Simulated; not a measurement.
HgTe with phosphorus replacing Te — gradients around a point defect

Defect: phosphorus replacing Te, cell charge -1, 24 atoms; a supercell of HgTe (space group P3_121) built from a computed structure from the Materials Project (it need not be an observed phase), with the ions relaxed around the defect (PBE).

```cif
data_Hg12Te11P
_symmetry_space_group_name_H-M 'C2'
_symmetry_Int_Tables_number 5
_cell_length_a 16.1269
_cell_length_b 9.3109
_cell_length_c 10.4232
_cell_angle_alpha 90.000
_cell_angle_beta 90.000
_cell_angle_gamma 90.000
loop_
_atom_site_label
_atom_site_type_symbol
_atom_site_symmetry_multiplicity
_atom_site_Wyckoff_symbol
_atom_site_fract_x
_atom_site_fract_y
_atom_site_fract_z
Hg1 Hg 2 a 0.0000 0.1594 0.0000
Hg2 Hg 4 c 0.7462 0.4058 0.9923
Hg4 Hg 2 a 0.0000 0.6617 0.0000
Hg5 Hg 4 c 0.8614 0.1820 0.6258
Hg6 Hg 4 c 0.5883 0.4124 0.6662
Hg7 Hg 4 c 0.0653 0.4232 0.6578
Hg8 Hg 4 c 0.8290 0.6640 0.6725
P P 2 b 0.0000 0.2601 0.5000
Te14 Te 4 c 0.7471 0.4950 0.4980
Te16 Te 2 b 0.0000 0.7417 0.5000
Te17 Te 4 c 0.8704 0.1302 0.1681
Te18 Te 4 c 0.6193 0.3791 0.1666
Te19 Te 4 c 0.1196 0.3762 0.1685
Te20 Te 4 c 0.8717 0.6206 0.1713
```

One atom of each set is listed; the run and its k-mesh use a cell of 24 atoms with edges of 9.31, 9.31, 10.42 Å.

Computed with an electronic-structure code: DFT, r2SCAN, plane waves and PAW, scalar-relativistic, 500 eV cutoff, Γ-centred 3×3×2 k-points, Fermi–Dirac smearing 0.01 eV, cell charge -1.

Conventions: |V_zz| ≥ |V_yy| ≥ |V_xx|, η = (V_xx − V_yy)/V_zz, C_Q = eQV_zz/h.

Moments used: Q(201Hg) = 387.0 mb. A dash for C_Q marks nuclei without such a moment.

The last gradient column comes from a run on the pure host: its own cell of 6 atoms at the same lattice, r2SCAN, 8×8×4 k-points, ions relaxed with PBE. Small differences can come from the two k-meshes. The host run has forces up to 0.2 eV/Å, so its positions are off equilibrium and its gradients hang on them.

(1) List the sites by distance from the defect with their parameters.

Results:

(1) The run is not spin-polarised.

```tsv
site	atoms alike	distance (Å)	to the next image (Å)	V_zz (10²¹ V/m²)	η	C_Q (MHz)	V_zz (η) in the pure host
P	1	0.00	9.31	2.76	0.24	–	Te -35.0 (0.66)
Hg7	2	2.47	7.85	-58.0	0.08	-542	-44.4 (0.09)
Hg5	2	2.69	7.15	43.0	0.46	402	-44.4 (0.09)
Hg6	2	3.94	6.47	-41.3	0.17	-387	-44.4 (0.09)
Te19	2	4.10	7.31	32.9	0.83	–	-35.0 (0.66)
Te17	2	4.22	7.37	-37.9	0.64	–	-35.0 (0.66)
Te16	1	4.48	4.83	-37.2	0.60	–	-35.0 (0.66)
Te14	2	4.63	4.69	-35.3	0.67	–	-35.0 (0.66)
Hg8	2	5.00	5.67	-45.8	0.18	-429	-44.4 (0.09)
Te18	2	5.33	7.00	-41.3	0.52	–	-35.0 (0.66)
Hg2	2	6.70	6.83	-45.0	0.18	-421	-44.4 (0.09)
```

The nearest sites are listed, then the nearest (where missing) and the farthest of each element: 11 of 14 sites, with |V_zz| up to 45.7 on the others.

Against the pure host, among the host's own atoms, the gradient tensor moves most on Hg5 at 2.69 Å, by 34.7 along its most changed direction (V_zz from -44.4 to 43.0, now along another axis); on Hg2, the farthest listed (6.70 Å), it moves by 4.06. On Hg5 and Te19 the largest value lies along another axis than in the host, so the two V_zz can't be compared directly.

The impurity has 4 Hg at 2.47–2.69 Å.

The defect repeats with the cell of 24 atoms, so it feels its images. Te16, Te14 and Hg2 lie about as near to a second image as to the first, so V_zz and η there (zeros too) aren't those beside a lone defect. The relaxation keeps the site symmetry 2 of the start, so the impurity can move only along its axis; a start off the site could end lower. A uniform background compensates the cell's charge. Spin–orbit coupling is left out, which by the program's warning shifts gradients at and beside heavy atoms such as Hg by some per cent, and by up to a factor of two.

The run took 3.2 min of wall time (12 min of CPU time) and 5.9 GiB at its peak, on 4 threads of Arm Neoverse V1 (aarch64; 8 cores open to the job, memory cap 8.0 GiB, no GPU), a shared host with a load of 0.6 a core.
